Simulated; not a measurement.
**GdB2 (AlB2 type): how the settings move a single-point run**

Aim: see which settings change the result for GdB2 (AlB2 type), by how much, and at what cost.

Computed with an electronic-structure code (reference: DFT r2SCAN, scalar-relativistic, plane waves, PAW, unless a step's input says otherwise).

4 further runs of the same task are left out: 1 for a known fault of the program, 3 that didn't finish.

**1. The structure to begin with**

Symmetry: P6/mmm, No. 191, hexagonal system. The conventional cell has a = 3.292 Å, b = 3.292 Å, c = 3.977 Å, α = 90.00°, β = 90.00°, γ = 120.00°. Gd (site symmetry 6/mmm) has 12 B at 2.75 Å as nearest neighbours. B (site symmetry -6m2) is surrounded by 3 B at 1.90 Å and 6 Gd at 2.75 Å.

Coordinates:

```cif
data_structure
_symmetry_space_group_name_H-M 'P6/mmm'
_symmetry_Int_Tables_number 191
_cell_length_a 3.2921
_cell_length_b 3.2921
_cell_length_c 3.9771
_cell_angle_alpha 90.000
_cell_angle_beta 90.000
_cell_angle_gamma 120.000
_cell_volume 37.33
loop_
_atom_site_label
_atom_site_type_symbol
_atom_site_symmetry_multiplicity
_atom_site_Wyckoff_symbol
_atom_site_fract_x
_atom_site_fract_y
_atom_site_fract_z
_atom_site_occupancy
Gd1 Gd 1 a 0.00000 0.00000 0.00000 1
B1 B 2 d 0.33333 0.66667 0.50000 1
```

**2. Reference**

input.yaml reads:

```yaml
crystal:
  lattice:
    - [3.2920665447, 0.0, 0.0]
    - [-1.6460332723, 2.8510132586, 0.0]
    - [0.0, 0.0, 3.9771233378]
  atoms:
    - { symbol: Gd, position: [0.0, 0.0, 0.0], spin: 7.82 }
    - { symbol: B, position: [0.3333333333, 0.6666666667, 0.5] }
    - { symbol: B, position: [0.6666666667, 0.3333333333, 0.5] }
basis:
  ecutwfc: 500
  ecutrho_ratio: 4
kpoints:
  mp_grid: { grid: [12, 12, 8] }
  band_path:
    path:
      - [[0.0, 0.0, 0.0], [0.5, 0.0, 0.0], [0.33333333, 0.33333333, 0.0], [0.0, 0.0, 0.0], [0.0, 0.0, 0.5], [0.5, 0.0, 0.5], [0.33333333, 0.33333333, 0.5], [0.0, 0.0, 0.5]]
      - [[0.5, 0.0, 0.5], [0.5, 0.0, 0.0]]
      - [[0.33333333, 0.33333333, 0.5], [0.33333333, 0.33333333, 0.0]]
    npoints: 14
hamiltonian:
  xc: r2scan
scf:
  occupations: { method: gaussian, width: 0.05 }
  n_extra_bands: 17
output:
  forces: true
  stress: true
  eigenvalues: true
  populations: true
  hubbard: { sites: [{ species: Gd, l: f }] }
  dos: { projected: true, de: 0.02, nscf_kmesh: { grid: [18, 18, 12] } }
  bader: true
  write_density: true
  write_potential: true
  elf: true
  volumetric_format: npy
magnetization:
  spin_polarized: true
checkpoint:
  read: start.run
  write: ck
  compress: false
  write_wavefunctions: false
  write_every: 100000
```

Started as:

```bash
$ dft run input.yaml --threads 2 --pin off --max-ram 3072MiB --backend cpu --events-out ev --progress --plain --runs-dir out
```

From the output:

```text
[...]
Basis set: ecut = 500 eV, 927 PW (Γ), exchange–correlation on 100×100×120 points (64 copies of the dense FFT grid, shifted against one another)
[...]
Magnetic group: BNS 191.233 (UNI 1463), of the structure as read, at distance tolerance 3.3e-5 Å
k-points: 95 of 1152
[...]
SCF iter   1: F=—  HF=-9660.900539 eV  |F-HF|=—  |Δ(HF+E_count)|=         —  Δρ=3.32e-8 (↑3.32e-8 ↓3.07e-8)  dr2=3.15e-13  dr2_τ=1.29e-13  dr2_m=2.07e-13  M=7.444 μB ∫|m|=7.549 μB  β_m=1.20  ethr=1.37e-9  ⟨swp⟩=4.1  Hψ=42787  notcnv=0
[...]
preconditioner: auto → none  [metal: Δε(μ)=0.008 eV  Ē_g=18.341 eV  σ=0.050 eV  W_gap=0.09  n_scr=8 (ndim 8)  ℏωp=28.5 eV  f_vac=0.000  D(μ)=1.28/eV (n_scr^D=8)]
SCF iter   2: F=-9660.900539 eV  HF=-9660.900539 eV  |F-HF|=3.64e-12  |Δ(HF+E_count)|=   1.51e-8  Δρ=2.65e-8 (↑2.65e-8 ↓2.33e-8)  dr2=4.95e-14  dr2_τ=1.66e-13  dr2_m=1.94e-13  M=7.444 μB ∫|m|=7.549 μB  ethr=1.00e-12  ⟨swp⟩=8.3  Hψ=23216  notcnv=0
[...]
SCF converged after 2 iterations
Magnetization: 7.4435 μB (15.7218 up, 8.2782 down)
[...]
Free energy (F): -9660.900539 eV
[...]
E sigma→0 (E₀):  -9660.899738 eV
[...]
Fermi energy:    14.267263 eV
[...]
  P = ⅓ Tr σ = -0.0292 GPa (-0.292 kbar)
[...]
```

Run time: 41 s. Hardware: 2 threads of Intel Xeon Platinum 8175M at 2.50GHz (Skylake/Cascade Lake), shared host; peak memory 0.67 GiB.

**3. Changing settings: xc rpbe**

input.yaml reads:

```yaml
crystal:
  lattice:
    - [3.292066544666, -2.886753358439e-11, 0.0]
    - [-1.646033272308, 2.851013258644, 0.0]
    - [0.0, 0.0, 3.9771233378]
  atoms:
    - { symbol: Gd, position: [0.0, 0.0, 0.0], spin: 7.0 }
    - { symbol: B, position: [0.3333333333333, 0.6666666666667, 0.5] }
    - { symbol: B, position: [0.6666666666667, 0.3333333333333, 0.5] }
basis:
  ecutwfc: 500
  ecutrho_ratio: 4
kpoints:
  mp_grid: { grid: [12, 12, 8] }
hamiltonian:
  xc: rpbe
scf:
  occupations: { method: gaussian, width: 0.05 }
output:
  forces: true
  stress: true
  write_density: true
  write_potential: true
  elf: true
  volumetric_format: npy
magnetization:
  spin_polarized: true
```

Started as:

```bash
$ dft run input.yaml --threads 2 --pin off --max-ram 3072MiB --backend cpu --events-out ev --progress --plain --runs-dir out
```

Log, cut to the lines that bear on the results:

```text
Warning: RAYON_NUM_THREADS=2 ignored (pool sized by the plan → 2); use --threads N
[...]
Pseudopotentials: kind: paw
Pseudopotential: Gd, paw, valence charge 18, recommended cutoff 420 eV (normal), Gd.paw
Pseudopotential: B, paw, valence charge 3, recommended cutoff 420 eV (normal), B.paw
Functional definition: RPBE
[...]
Crystal: 3 atoms, lattice volume = 37.328 Å³
Basis set: ecut = 500 eV, 927 PW (Γ), exchange–correlation on 50×50×60 points (8 copies of the dense FFT grid, shifted against one another)
Bands: 20, of which v1, the nominal top of the filled ones, is band 12 counted from 1 (11 counted from 0)
Symmetry: 24 space group operations
Space group: P6/mmm (ITA 191), of the structure as read, at distance tolerance 3.3e-5 Å
Magnetic group: BNS 191.233 (UNI 1463), of the structure as read, at distance tolerance 3.3e-5 Å
k-points: 95 of 1152
[...]
Starting moments: Σ|m| = 7 μB on 1 of 3 sites
[...]
SCF iter   1: F=—  HF=-9658.874240 eV  |F-HF|=—  |Δ(HF+E_count)|=         —  Δρ=5.93e-2 (↑2.78e-2 ↓5.93e-2)  dr2=3.99e0  dr2_m=1.52e-1  M=7.006 μB ∫|m|=7.049 μB  β_m=0.30  ethr=3.10e-3  ⟨swp⟩=5.7  Hψ=16937  notcnv=0
[...]
SCF iter  10: F=-9658.563463 eV  HF=-9658.563463 eV  |F-HF|=5.93e-10  |Δ(HF+E_count)|=   5.80e-8  Δρ=3.09e-6 (↑2.44e-6 ↓3.09e-6)  dr2=5.01e-9  dr2_m=2.11e-9  M=7.184 μB ∫|m|=7.264 μB  ethr=4.17e-10  ⟨swp⟩=10.9  Hψ=25784  notcnv=0
[...]
the search or the solves at the SCF's close seem to have found levels that the self-consistency loop had missed (the run counts 2). By its estimate they hold under 1e-12 electrons; where the run keeps them, the occupations were computed again with them
SCF converged after 10 iterations
Magnetization: 7.1835 μB (15.5918 up, 8.4082 down)
Absolute magnetization: 7.2640 μB (∫|ρ↑−ρ↓|, with the PAW one-centre terms)
Spin contamination: 0.0343 ħ² per cell (⟨S²⟩ above its minimum at these occupations)
Per-site moments (μB) at R_I (Å): [(6.970262495065739, 1.1347083177190895), (-0.014946498631435972, 0.7840286461231307), (-0.014946498631436081, 0.7840286461231307)]
Free energy (F): -9658.563463 eV
[...]
E sigma→0 (E₀):  -9658.562475 eV
Entropy (-TS):   -0.001975 eV (-0.658 meV/atom)
Fermi energy:    14.271094 eV
[...]
--- Forces (eV/Å), atoms counted from 1 ---
  atom   1  Gd     0.00000000     0.00000000     0.00000000
  atom   2  B     -0.00000000    -0.00000000     0.00000000
  atom   3  B      0.00000000     0.00000000     0.00000000
[...]
--- Stress (GPa, compression-positive) ---
        3.384852       0.000000      -0.000000
        0.000000       3.384852       0.000000
       -0.000000       0.000000       1.038027
  P = ⅓ Tr σ = 2.6026 GPa (26.026 kbar)
--- Band table (eV; the first three rows and the last of 190) ---
  k-point 0 ↑: bands = ["-29.6956", "-7.1898", "-6.5671", "-6.5671", "3.5871", "10.5831", "10.6165", "10.7889", "10.7889", "10.8228", "10.8228", "10.9322", "13.0255", "13.3298", "13.6475", "13.6475", "19.2019", "19.2019", "19.9615", "20.0398"]
[...]
```

Wall time 8.6 s (2 threads of Intel Xeon Platinum 8175M at 2.50GHz (Skylake/Cascade Lake), shared host); peak memory 0.52 GiB.

After a change of functional the difference of the totals has no physical meaning; the pressure goes from 0.0 to 2.6 GPa and the absolute moment goes from 7.55 to 7.26 μB. At this fixed cell a higher pressure means that this functional prefers a larger volume than the reference.

**4. A run with other settings**

input.yaml reads:

```yaml
crystal:
  lattice:
    - [3.292066544666, -2.886753358439e-11, 0.0]
    - [-1.646033272308, 2.851013258644, 0.0]
    - [0.0, 0.0, 3.9771233378]
  atoms:
    - { symbol: Gd, position: [0.0, 0.0, 0.0], spin: 7.0 }
    - { symbol: B, position: [0.3333333333333, 0.6666666666667, 0.5] }
    - { symbol: B, position: [0.6666666666667, 0.3333333333333, 0.5] }
basis:
  ecutwfc: 500
  ecutrho_ratio: 4
kpoints:
  mp_grid: { grid: [12, 12, 8] }
hamiltonian:
  xc: r2scan
scf:
  occupations: { method: gaussian, width: 0.05 }
  convergence: { dr2_threshold: 0.0001 }
output:
  forces: true
  stress: true
magnetization:
  spin_polarized: true
```

Started as:

```bash
$ dft run input.yaml --threads 2 --pin off --max-ram 3072MiB --backend cpu --events-out ev --progress --plain --runs-dir out
```

Log, cut to the lines that bear on the results:

```text
Warning: scf.convergence.dr2_threshold = 1e-4 eV is looser than this run's default, which is 1e-7 eV or tighter. The error in the forces grows as the threshold's square root, so leave the key out unless less accurate forces are enough
Warning: output.stress: scf.convergence.dr2_threshold = 1e-4 eV is looser than the 3e-10 eV advised for a printed stress (1e-10 eV for each atom of the cell: 3). What an SCF threshold leaves in a stress goes as its square root, and in the free energy as the threshold itself, and one [...]
Warning: RAYON_NUM_THREADS=2 ignored (pool sized by the plan → 2); use --threads N
[...]
[... 1 set-up line as earlier in the session ...]
Pseudopotential: Gd, paw, valence charge 18, recommended cutoff 500 eV (meta_gga), Gd.paw
Pseudopotential: B, paw, valence charge 3, recommended cutoff 500 eV (meta_gga), B.paw
Functional definition: r2SCAN
[...]
Crystal: 3 atoms, lattice volume = 37.328 Å³
Basis set: ecut = 500 eV, 927 PW (Γ), exchange–correlation on 100×100×120 points (64 copies of the dense FFT grid, shifted against one another)
Bands: 20, of which v1, the nominal top of the filled ones, is band 12 counted from 1 (11 counted from 0)
[...]
this state was not tested for a lower state beside it, because the mixer in use, unlike msr1, does not test its closes by its own steps (another_mixer; see scf.mixing.algorithm and scf.lower_state_search)
SCF converged after 9 iterations
Magnetization: 7.4435 μB (15.7218 up, 8.2782 down)
Absolute magnetization: 7.5495 μB (∫|ρ↑−ρ↓|, with the PAW one-centre terms)
Spin contamination: 0.0357 ħ² per cell (⟨S²⟩ above its minimum at these occupations)
Per-site moments (μB) at R_I (Å): [(7.110193625325792, 1.1347083177190895), (-0.018736275563322385, 0.7840286461231307), (-0.018736275563322188, 0.7840286461231307)]
Free energy (F): -9660.900537 eV
[...]
E sigma→0 (E₀):  -9660.899736 eV
Entropy (-TS):   -0.001602 eV (-0.534 meV/atom)
Fermi energy:    14.267278 eV
[...]
--- Forces (eV/Å), atoms counted from 1 ---
  atom   1  Gd     0.00000000     0.00000000     0.00000000
  atom   2  B     -0.00000000    -0.00000000     0.00000000
  atom   3  B      0.00000000     0.00000000     0.00000000
[...]
--- Stress (GPa, compression-positive) ---
        0.002463       0.000000      -0.000000
        0.000000       0.002463      -0.000000
       -0.000000      -0.000000      -0.083782
  P = ⅓ Tr σ = -0.0263 GPa (-0.263 kbar)
```

Run time: 10 s. Hardware: 2 threads of Intel Xeon Platinum 8175M at 2.50GHz (Skylake/Cascade Lake), shared host; peak memory 0.6 GiB.

**5. Can this result be trusted?**

This run ends as converged, with warnings (force scf threshold loose, stability check not made, stress scf threshold loose). Its log warns: «scf.convergence.dr2_threshold = 1e-4 eV is looser than this run's default, which is 1e-7 eV or tighter. The error in the forces grows as the threshold's square root ...»

Look at the input: scf.convergence.dr2_threshold is 0.0001. The threshold is looser than the default, so the loop may stop short of self-consistency.

To undo it: delete scf.convergence.dr2_threshold (the default then holds).

With the changed convergence setting the energy agrees within 0.5 meV/atom.

**6. Comparison**

| run | ending | energy change | pressure (GPa) | gap (eV) | abs. moment (μB) | force (eV/Å) | cycles | time |
| --- | --- | --- | --- | --- | --- | --- | --- | --- |
| reference | converged | 0 | 0.0 | 0.00 | 7.55 | 0.00 | - | 41 s |
| 1: xc rpbe | converged | not comparable | 2.6 | 0.00 | 7.26 | 0.00 | 10 | 8.6 s |
| 2: dr2_threshold 0.0001 | converged | 0.0 meV/atom | 0.0 | 0.00 | 7.55 | 0.00 | 9 | 10 s |

Times don't compare one to one where runs were asked for different outputs or read a saved state (see the inputs); cycles may leave out searches for a lower state.

Residual by cycle in the longest SCF loop of each run; runs are numbered as in the table. The quantity is the density residual dr2, in eV.

```csv
cycle,reference,run 1,run 2
1,3.2e-13,3.99,3.74
2,4.9e-14,1.98,2.14
3,-,0.192,0.0595
4,-,0.00319,0.0221
5,-,0.00132,0.00274
6,-,3.7e-4,3.0e-4
7,-,2.1e-5,1.5e-4
8,-,6.7e-7,1.9e-5
9,-,2.2e-7,3.2e-6
10,-,5.0e-9,-
```

What this shows: «dr2_threshold 0.0001» leaves the energy as it was.
